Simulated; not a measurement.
Theory: DFT PBE, scalar-relativistic, plane waves, PAW. Settings: cutoff 420 eV, Γ-centred meshes spaced at most about 0.3 Å⁻¹, and about 0.25 Å⁻¹ or finer for metals (2π included), Gaussian smearing. No spin polarisation.

Temperature and zero-point effects are left out.

Two forms of YCu2Sb3 were relaxed alike.

A.

```xyz
6
Lattice="6.4122 0.0000 0.0000 -3.2061 5.5531 0.0000 0.0000 0.0000 3.9940" Properties=species:S:1:pos:R:3 pbc="T T T"
Y     0.0000    0.0000    0.0000
Cu    0.0000    3.7021    0.0000
Cu    3.2061    1.8510    0.0000
Sb    3.2061    0.0000    1.9970
Sb    1.6030    2.7766    1.9970
Sb   -1.6030    2.7766    1.9970
```

B.

```xyz
6
Lattice="4.3104 2.4886 2.5436 -4.3104 2.4886 2.5436 0.0000 -4.9772 2.5436" Properties=species:S:1:pos:R:3 pbc="T T T"
Y     0.0000    0.0000    0.0000
Cu    0.0000    0.0000    4.9849
Cu    0.0000    0.0000    2.6460
Sb    0.0000    2.4886    2.5436
Sb   -2.1552   -1.2443    2.5436
Sb    2.1552   -1.2443    2.5436
```

Task: Which form is favoured at zero pressure, and by what margin per atom?

Result: A is lower, by 135 meV/atom. A has space group P6/mmm (No. 191), 23.7 Å³/atom and no gap on its mesh; B has space group R-3m (No. 166), 27.3 Å³/atom and no gap. Counting Sb atoms around Cu and Y (those within 1.25 times the shortest such distance or 1.15 times the sum of covalent radii, 1.27 where that leaves under three; a plus sign parts nearer from farther groups), A has Y 12, Cu 6 and B has Y 6+6, Cu 3. The denser one is the lower, and pressure would at first widen the difference. In A, Y has 6 Cu at 3.70 Å, 12 Sb at 3.78 Å and 2 Y at 3.99 Å; around Cu lie 6 Sb at 2.72 Å, 3 Y at 3.70 Å and 3 Cu at 3.70 Å; Sb has 4 Cu at 2.72 Å, 4 Sb at 3.21 Å and 4 Y at 3.78 Å. In B, Y has 2 Cu at 2.65 Å, 6 Sb at 3.56 Å and 6 Sb at 4.31 Å; Cu has 1 Cu at 2.34 Å, 3 Sb at 2.49 Å and 1 Y at 2.65 Å; Sb has 2 Cu at 2.49 Å, 2 Cu at 3.49 Å, 2 Y at 3.56 Å and 4 Sb at 3.56 Å. Both come from invented guesses.

These runs have no spin–orbit coupling, which can matter for Sb. Cells relaxed within their symmetry can be saddle points.
